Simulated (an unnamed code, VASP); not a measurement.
**Two plane-wave programs on W**

```
W
1.0
     3.19511    0.00000    0.00000
     0.00000    3.19511    0.00000
     0.00000    0.00000   25.76440
W
4
Direct
  0.50000 0.50000 0.58226
  0.00000 0.00000 0.63564
  0.50000 0.50000 0.70292
  0.00000 0.00000 0.75428
```

Alike in both runs: task single point; functional PBE; dispersion D3(BJ); k mesh 10 × 10 × 1; occupations methfessel-paxton of order 1, width 0.1 eV; no spin polarisation.

|  | VASP | unnamed code |
| --- | --- | --- |
| version | VASP 6.6.1 | unnamed code |
| potentials or method | VASP PAW PBE potentials, release 64 (W_sv) | scalar-relativistic, plane waves, PAW |
| plane-wave cutoff (eV) | 520 | 420 |
| valence electrons in the cell | 56 | 56 |

```tsv
	VASP	unnamed code	unnamed code less VASP
gap on the k mesh at the Fermi level (eV)	none	none	-
rms of the force components (eV/Å)	0.209	0.217	+0.0071
```

Atom by atom the forces differ by 0.020 eV/Å (rms over components). A gap of «none» marks a metal or a gap that the smearing closes. The unnamed code warned: «xc_potential_rough_in_thin_density».

The runs have no spin-orbit coupling, so splittings on W are missing.

Run times:

- unnamed code: 17 s of wall time on 2 threads of an Intel Xeon Platinum 8259CL (Skylake/Cascade Lake), started by `dft run input.yaml --threads 2 --pin off --max-ram 5120MiB --backend cpu --events-out ev --progress --plain --runs-dir out`.

Each run was timed once on a shared host, so it is rough. A time includes anything else that the run computed. The unnamed code was a development build.
